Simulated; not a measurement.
Method: DFT PBE, scalar-relativistic, plane waves, PAW. All cells share a 420 eV cutoff and Γ-centred k meshes spaced at most about 0.3 Å⁻¹ (2π included). No spin polarisation.

Each guess is relaxed in cell and atoms at zero pressure, on a coarse mesh first where it starts far from rest and then on a converged one. The steps can't lower the symmetry of the start, but it can rise. Energies are static (0 K, no zero-point motion).

Two unrelaxed guesses for CaMg2O3:

A.

Space group Cmmm (No. 65). a = 4.559 Å, b = 9.801 Å, c = 3.577 Å, α = 90.00°, β = 90.00°, γ = 90.00°
```csv
atom,site,symmetry,x,y,z
Ca,2a,mmm,0.0000,0.0000,0.0000
Mg,4j,m2m,0.0000,0.3405,0.5000
O,2b,mmm,0.5000,0.0000,0.0000
O,4j,m2m,0.0000,0.1431,0.5000
```

B.

Space group R-3m:H (No. 166). a = 5.093 Å, b = 5.093 Å, c = 12.779 Å, α = 90.00°, β = 90.00°, γ = 120.00°
```tsv
atom	site	symmetry	x	y	z
Ca	3b	-3m	0.3333	0.6667	0.1667
Mg	6c	3m	0.0000	0.0000	0.1246
O	9e	.2/m	0.5000	0.0000	0.0000
```

Problem. Where do they end, and which end is lower?

Solution. A ends lower, by 0.51 eV/atom. A: Cmmm at 13.3 Å³/atom → Cmmm at 12.7 Å³/atom; B: R-3m at 15.9 Å³/atom → R-3m at 16.9 Å³/atom. Counting O atoms around Ca and Mg (those within 1.25 times the shortest such distance or 1.15 times the sum of covalent radii; a plus sign parts nearer from farther groups), the end of A has Ca 6, Mg 1+4 and the end of B has Ca 6, Mg 3. End of A. Conventional cell: a = 4.458 Å, b = 9.982 Å, c = 3.413 Å. Ca is surrounded by 6 O at 2.23–2.31 Å and 8 Mg at 3.18 Å; Mg is surrounded by 1 O at 1.95 Å, 4 O at 2.23–2.27 Å, 3 Mg at 2.98–3.00 Å and 4 Ca at 3.18 Å; O on a site of symmetry mmm is surrounded by 2 Ca at 2.23 Å and 4 Mg at 2.27 Å; 1 more site not described. End of B. Conventional cell: a = 5.950 Å, c = 9.904 Å. Around Ca lie 6 O at 2.38 Å and 2 Mg at 2.57 Å; around Mg lie 3 O at 1.95 Å and 1 Ca at 2.57 Å; O has 2 Mg at 1.95 Å and 2 Ca at 2.38 Å.

Ends held by symmetry can be saddle points. Neither end is the lowest form computed: that has Ca and Mg ordered on rock salt sites, space group P-3m1 (No. 164) and lies 144 meV/atom below the better end. Some structure types and database cells were kept out of the candidates from the start, so a known form may be missing.
